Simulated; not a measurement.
Ti started on an O site next to O started in the widest void in rutile TiO2, 73 atoms, charge 0

All numbers come from an electronic-structure code (PAW, plane waves, no spin–orbit coupling) at the single k point (¼, ¼, ¼) without its symmetry partners. The atoms were relaxed with PBEsol in a fixed cell; other functionals are single points on those atoms unless said otherwise. The valence top and gap of the host come from its small cell on a dense mesh, with the band extrema sought between the mesh points, lined up by the mean potential, PBEsol gap 1.87 eV, r²SCAN gap 2.24 eV.

Cell: a = 9.183 Å, b = 9.183 Å, c = 8.817 Å, α = 90.00°, β = 90.00°, γ = 90.00°.

Nearest atoms after relaxation, from the placed atom (for vacancies from the middle of the vacant sites): O at 1.92 Å, O at 1.92 Å, O at 2.01 Å, O at 2.01 Å, O at 2.02 Å, O at 2.02 Å, Ti at 2.56 Å, Ti at 2.56 Å.

Chemical potentials μ are those of reference phases of the elements at zero temperature by the same functional (the usual solids, diamond for C, grey Sn, and the molecules H2, N2, O2, F2, Cl2, Br2 and S8).

```csv
functional,E(defect) − E(host) − Σ nμ + q·E_VBM (eV),monopole (eV),alignment (eV),formation energy at E_F = VBM (eV),moment (μB),"wall time, shared host"
PBEsol,-1.67,0.00,0.00,-1.67,0.0,67 s on NVIDIA GB300 (relaxation)
```

Estimate the formation energy and moment that r²SCAN gives on these atoms.

-1.23 eV at E_F = VBM, moment 2.0 μB.

r²SCAN one-electron levels near the gap (the ten most localised at most), from the host's valence top:

```tsv
level (eV)	spin	filling	atoms sharing it	element of the atom with most weight
-0.17	down	1.00	42.6	spread
-0.14	up	1.00	42.8	spread
2.16	up	1.00	13.2	Ti
2.19	down	1.00	10.9	Ti
2.49	up	1.00	31.4	spread
```

All elements are taken at their own reference at once; growth conditions shift these energies, within the limits that competing phases set.

One k point and a cell of this size can leave errors of several tenths of an eV in such numbers.

The placed Ti has probably left the antisite: its nearest neighbours are O at ordinary Ti–O bond lengths, as expected for a cation that avoids the cation-rich surroundings of an anion site. Since the added O offsets the removed one, the net change is one extra Ti, and the relaxed structure suggests a self-interstitial rather than a bound antisite pair. The negative formation energies, -1.67 eV in PBEsol and -1.23 eV in r²SCAN, are then plausible against metallic Ti, which reduces rutile to suboxides; they do not imply spontaneous defect formation in stoichiometric TiO2.

Excess Ti donates electrons to Ti 3d states, and the occupied spread level at 2.49 eV fits this donor character. Reduced rutile is known for localised Ti3+ states deeper in the gap, which are missing here, probably because semilocal functionals favour delocalised 3d electrons and the PBEsol geometry lacks the polaronic distortion. The r²SCAN moment of 2.0 μB, absent in PBEsol, therefore does not settle the spin ground state.
